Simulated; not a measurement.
## CsYZnTe3 (R3m) at 2 levels of theory

One geometry, relaxed with PBE; plane waves with PAW potentials, scalar-relativistic. No spin polarisation. Gaps are the least over mesh and band path; pressure is positive in compression.

```
CELL_PARAMETERS angstrom
4.19397 2.42139 3.97355
-4.19397 2.42139 3.97355
0.00000 -4.84278 3.97355
ATOMIC_POSITIONS crystal
Cs 0.02537 0.02537 0.02537
Y 0.60700 0.60700 0.60700
Zn 0.34736 0.34736 0.34736
Te 0.09042 0.58992 0.58992
Te 0.58992 0.09042 0.58992
Te 0.58992 0.58992 0.09042
```

```tsv
level	cutoff (eV)	k mesh	gap (eV)	pressure (GPa)
PBE	420	6×6×6	0.33	0.0
```

Task: What comes out on the same cell with r2SCAN?

Result:
| level | cutoff (eV) | k mesh | gap (eV) | pressure (GPa) |
| --- | --- | --- | --- | --- |
| r2SCAN | 500 | 6×6×6 | 0.64 | -0.6 |

Spin-orbit coupling matters for the bands of heavy elements and is left out.

The structure comes from a generated guess; another structure or a mixture of phases may lie lower.

Cost: 4 of the runs behind this (inputs of 6 atoms; 1 unconverged or failed) lasted 2.5 to 7.6 min of wall time each, on one thread of Intel Xeon at 2.7 GHz. The hosts were shared with other jobs. The program was a development build.
